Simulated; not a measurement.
# Structures of CrSe3: which is lowest?

Plane-wave DFT with scalar-relativistic PAW potentials, cutoff 420 eV, Γ-centred meshes chosen by cell and gap, Gaussian smearing with energies taken to zero width. Every cell was relaxed (cell and atoms) in a run of its own, within the symmetry of its start. Functional: PBE.

Relaxed structures (starts from databases or built by putting these elements on another compound's sites):
A. Pm-3m, 4 atoms in the computed cell, a = 4.302 Å; sites (symmetry × multiplicity) Cr m-3m × 1, Se 4/mm.m × 3; start: built
B. Pm-3n, 8 atoms in the computed cell, a = 5.353 Å; sites (symmetry × multiplicity) Cr m-3. × 2, Se -4m.2 × 6; start: built
C. Fm-3m, 4 atoms in the computed cell, a = 6.672 Å; sites (symmetry × multiplicity) Cr m-3m × 4, Se -43m × 8 + m-3m × 4; start: built

Question: Rank them by energy. Could pressure change the order?

Answer:
```tsv
structure	group	E − E(lowest) (meV/atom)	V (Å³/atom)	gap on mesh (eV)
B	Pm-3n	0.0	19.17	0.00
C	Fm-3m	101	18.57	0.00
A	Pm-3m	177	19.91	0.00
```

B is lowest, 101 meV/atom under C. C is denser by 0.60 Å³/atom, so pressure favours it: ΔE/ΔV, with ΔE in eV and 1 eV/Å³ = 160.2 GPa, gives about 27 GPa for equal enthalpy if both cells were rigid; at such pressures compression changes ΔV much, so this is a scale only. Other structures may lie lower than all of these, and vibrations aren't counted.

Moments started parallel, and an antiferromagnetic order may lie lower. Magnetic cells started from one order each; another order can shift an energy by tens of meV per atom.

Timing: 3 timed runs behind this (PBE cell relaxation; inputs of 4 to 8 atoms) needed 68 s to 4.9 min of wall time each, on one thread of Intel Xeon Platinum 8488C (Sapphire Rapids). Launch command: `dft run input.yaml --threads 1 --pin off --max-ram 2560MiB --backend cpu --events-out ev --progress --plain --runs-dir out`. The hosts were shared, and the program was a development build.
